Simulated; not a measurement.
All cells: G0W0@PBE, full frequency by contour deformation, all-electron datasets in plane waves (scalar-relativistic, Gaussian nuclei); response cutoff 200 eV, empty bands to 200 eV, primitive cells on a 4×4×4 mesh, no spin-orbit coupling. Band edges are those of the mesh. The mesh is coarse, the sums aren't at the basis limit and many cells are compressed or hypothetical, so the values aren't those of the ambient crystals.

(1) Which cell has the G0W0 correction to the gap between the Kohn-Sham band edges equal to 1.32 eV?
A.
```yaml
crystal:
  lattice:
    - [0.00000, 2.28000, 2.28000]
    - [2.28000, 0.00000, 2.28000]
    - [2.28000, 2.28000, 0.00000]
  atoms:
    - { symbol: Na, position: [0.00000, 0.00000, 0.00000] }
    - { symbol: F, position: [0.50000, 0.50000, 0.50000] }
```
B.
```
Ca Se
1.0
     0.00000    2.85640    2.85640
     2.85640    0.00000    2.85640
     2.85640    2.85640    0.00000
Ca Se
1 1
Cartesian
  0.0000 0.0000 0.0000
  2.8564 2.8564 2.8564
```
C.
```yaml
crystal:
  lattice:
    - [1.45715, 0.84129, 4.56767]
    - [-1.45715, 0.84129, 4.56767]
    - [0.00000, -1.68257, 4.56767]
  atoms:
    - { symbol: Rh, position: [0.00000, 0.00000, 0.00000] }
    - { symbol: Li, position: [0.50000, 0.50000, 0.50000] }
    - { symbol: O, position: [0.25000, 0.25000, 0.25000] }
    - { symbol: O, position: [0.75000, 0.75000, 0.75000] }
```
D.
```
O Rb
1.0
     0.00000    3.03300    3.03300
     3.03300    0.00000    3.03300
     3.03300    3.03300    0.00000
O Rb
1 2
Cartesian
  0.0000 0.0000 0.0000
  1.5165 1.5165 1.5165
  4.5495 4.5495 4.5495
```
E.
```xyz
4
Lattice="1.3510 0.7800 4.5677 -1.3510 0.7800 4.5677 0.0000 -1.5600 4.5677" Properties=species:S:1:pos:R:3 pbc="T T T"
Al    0.0000    0.0000    0.0000
Li    0.0000    0.0000    6.8515
O     0.0000    0.0000    3.4258
O     0.0000    0.0000   10.2773
```

Answers

(1) C. The others: Rb2O 1.13 eV, CaSe 1.53 eV, LiAlO2 2.92 eV, NaF 4.36 eV.

Model cells at fixed atoms, which needn't be the relaxed known crystals.
